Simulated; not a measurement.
Here is an unrelaxed guess for LiSi2B3.

```yaml
crystal:
  lattice:
    - [5.01523, 0.00000, 0.00000]
    - [-2.50761, 4.34331, 0.00000]
    - [0.00000, 0.00000, 2.74604]
  atoms:
    - { symbol: Li, position: [0.00000, 0.00000, 0.00000] }
    - { symbol: Si, position: [0.66667, 0.33333, 0.00000] }
    - { symbol: Si, position: [0.33333, 0.66667, 0.00000] }
    - { symbol: B, position: [0.50000, 0.50000, 0.50000] }
    - { symbol: B, position: [0.50000, 0.00000, 0.50000] }
    - { symbol: B, position: [0.00000, 0.50000, 0.50000] }
```

Level of theory: DFT PBE, scalar-relativistic, plane waves, PAW. Settings: cutoff 420 eV, Γ-centred mesh 6×6×6 on the computed 6-atom cell, Gaussian smearing of 0.10 eV; no spin polarisation.

The zero of energy is the elements' standard structures at the same level; no fitted shifts are applied.

Q: How far from equilibrium is it?

A: The pressure is 29.4 GPa (the mean over three directions, positive in compression), the largest force is 0.00 eV/Å (symmetry fixes the atoms), and the energy is +1.02 eV/atom against the elements. The shortest distance is 2.00 Å.

Q: How much does it gain on relaxing, and where does it end?

A: Relaxing gains about 0.28 eV/atom (the start's value is from the coarse mesh, so the gain is rough) in 14 ionic steps and ends at +0.73 eV/atom on the finer mesh. The symmetry stays P6/mmm (No. 191). The volume per atom grows by 10.3 %, from 10.0 to 11.0 Å³. The shortest distance goes from 2.00 Å (Si–B) to 2.13 Å (Si–B). The ratio c/a of the conventional cell changes by a factor of 1.19. Conventional cell: a = 4.893 Å, c = 3.182 Å. Around Li lie 6 Si at 2.83 Å, 12 B at 2.92 Å and 2 Li at 3.18 Å; Si has 6 B at 2.13 Å, 3 Li at 2.83 Å and 3 Si at 2.83 Å; B is surrounded by 4 Si at 2.13 Å, 4 B at 2.45 Å and 4 Li at 2.92 Å.

The last run used a 12×12×12 mesh for its 6-atom cell and Gaussian smearing of 0.10 eV. The relaxation can't lower the symmetry of the start. A structure relaxed within its symmetry needn't be a true minimum. Another cell of LiSi2B3 relaxed alike, in C2, lies 0.44 eV/atom lower, so this cell isn't the stable form at this level.

Wall-clock times, where recorded: PBE single point (6 atoms), 0.72 s; PBE cell relaxation (3 runs, 6 to 12 atoms), 6.1 s to 4 min each. They ran on one thread of AMD EPYC 9R45 (Zen 5). Launch command: `dft run input.yaml --threads 1 --pin off --max-ram 2560MiB --backend cpu --events-out ev --progress --plain --runs-dir out`. Each time covers all that its run computed. The hosts were shared with other jobs. The program was a development build.
